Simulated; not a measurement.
input.yaml

```yaml
crystal:
  lattice:
    - [4.7384872089, 0.0, 0.0]
    - [-2.3692436045, 4.1036502984, 0.0]
    - [0.0, 0.0, 2.5915197756]
  atoms:
    - { symbol: Mo, position: [0.0, 1.0, 1.0] }
    - { symbol: Mo, position: [0.3333333333, 0.6666666667, 0.5] }
    - { symbol: Mo, position: [0.6666666667, 0.3333333333, 0.5] }
hamiltonian:
  xc: blyp
  pseudopotentials:
    kind: paw
    paw:
      Mo: "pseudopotentials/Mo.paw"
basis:
  ecutwfc: 420
  fft_grid_basis: typed
kpoints:
  mp_grid: { grid: [10, 10, 16], shift: [0, 0, 0] }
magnetization:
  spin_polarized: false
scf:
  occupations: { method: fermi_dirac, width: 0.1 }
```

Terminal output

```
Engine: dft, aarch64-unknown-linux-gnu
Pseudopotentials: kind: paw
Pseudopotential: Mo, paw, valence charge 14, recommended cutoff 420 eV (normal) 
Functional definition: BLYP
  parameter beta = 0.0042
  parameter a = 0.04918
  parameter b = 0.132
  parameter c = 0.2533
  parameter d = 0.349
  exchange = b88_x(beta = beta)
  correlation = lyp_c(a = a, b = b, c = c, d = d)
Crystal: 3 atoms, lattice volume = 50.392 Å³
Basis set: ecut = 420 eV, 951 PW (Γ), exchange–correlation on 64×64×36 points (8 copies of the dense FFT grid, shifted against one another)
Bands: 26, of which v1, the nominal top of the filled ones, is band 21 counted from 1 (20 counted from 0)
Symmetry: 24 space group operations
Space group: P6/mmm (ITA 191), of the structure as read, at distance tolerance 3.7e-5 Å
k-points: 126 of 1600
Non-local potential: Mo, projectors of the file, l = 0: 3, l = 1: 2, l = 2: 2, l = 3: 1
PAW form: soft (Blöchl's): semilocal exchange-correlation on the pseudo side does not see the compensation charge
PAW frozen core: Mo, regenerated for the run's functional, and the local potential with it (the file was generated under x = pbe(κ = 0.804, μ = 0.2195149727645171), c = pbe(β = 0.06672455060314922))
PAW one-centre angular grid: Mo, 590 points (default); XC on 64 Gauss nodes
Initial density: superposition of atomic densities (neutral atoms: chi_scale 0, normalization atom), corrected by the library's trained network
Initial wavefunctions: pseudopotential atomic-orbital guess
Functional: x = b88, c = lyp
SCF iter   1: F=—  HF=-14906.263340 eV  |F-HF|=—  |Δ(HF+E_count)|=         —  Δρ=1.82e-2  dr2=2.82e-1  ethr=1.77e-3  ⟨swp⟩=5.0  Hψ=12892  notcnv=0
SCF iter   2: F=—  HF=-14906.232396 eV  |F-HF|=—  |Δ(HF+E_count)|=   3.09e-2  Δρ=1.17e-2  dr2=1.39e-1  ethr=6.71e-4  ⟨swp⟩=1.9  Hψ=4514  notcnv=0
SCF iter   3: F=—  HF=-14906.214764 eV  |F-HF|=—  |Δ(HF+E_count)|=   1.76e-2  Δρ=1.71e-3  dr2=1.49e-3  ethr=3.30e-4  ⟨swp⟩=2.1  Hψ=4399  notcnv=0
SCF iter   4: F=—  HF=-14906.214324 eV  |F-HF|=—  |Δ(HF+E_count)|=   4.40e-4  Δρ=3.67e-4  dr2=8.36e-5  ethr=3.56e-6  ⟨swp⟩=2.2  Hψ=5570  notcnv=0
SCF iter   5: F=—  HF=-14906.214357 eV  |F-HF|=—  |Δ(HF+E_count)|=   3.31e-5  Δρ=1.21e-4  dr2=6.97e-6  ethr=1.99e-7  ⟨swp⟩=2.0  Hψ=4494  notcnv=0
SCF iter   6: F=—  HF=-14906.214356 eV  |F-HF|=—  |Δ(HF+E_count)|=   6.84e-7  Δρ=2.48e-5  dr2=2.34e-7  ethr=1.66e-8  ⟨swp⟩=2.4  Hψ=5302  notcnv=0
SCF iter   7: F=-14906.214356 eV  HF=-14906.214356 eV  |F-HF|=7.97e-10  |Δ(HF+E_count)|=   8.66e-8  Δρ=3.97e-6  dr2=5.44e-9  ethr=2.38e-10  ⟨swp⟩=2.0  Hψ=6468  notcnv=0
SCF 1 converged in 7 iterations: F = -14906.214356 eV  dr2 = 5.44e-9
SCF converged after 7 iterations
Free energy (F): -14906.214356 eV
Harris-Foulkes:  -14906.214356 eV  (|F-HF|=7.97e-10)
Internal energy: -14906.085976 eV  (E = F + TS)
E sigma→0 (E₀):  -14906.150166 eV
Entropy (-TS):   -0.128380 eV (-42.793 meV/atom)
Fermi energy:    19.728358 eV
--- Per-component energies (eV) ---
  E_band       = -208.155070
  E_kinetic    = 1322.213587
  E_local      = -2552.665130  (includes V_loc(G=0)·N_el)
  E_nonlocal   = 431.459350
  E_hartree    = 846.990802
  E_xc         = -539.152310
  E_vxc        = -671.664506  (∫ρ·V_xc dr)
  E_paw        = -9654.017239  (= ΣΔE_a)
  E_vpaw       = -431.477330  (= ΣTr[D̂ρ^β])
  E_aug_tail   = 0.000095  (compensation charges beyond the density's cutoff)
  E_ewald      = -4761.180479
  E_core_change = 0.265349  (= ΣΔE_core)
  E_smearing   = -0.128380  (= −TS)
  E_closure    = -0.000000  (closes the sum)
  Σ components = -14906.214356   (vs F -14906.214356, Δ=0.00e0)
```

The run behind this (3 atoms in its input) took 3.1 s of wall time on 2 threads (processor not recorded). The program was a development build.
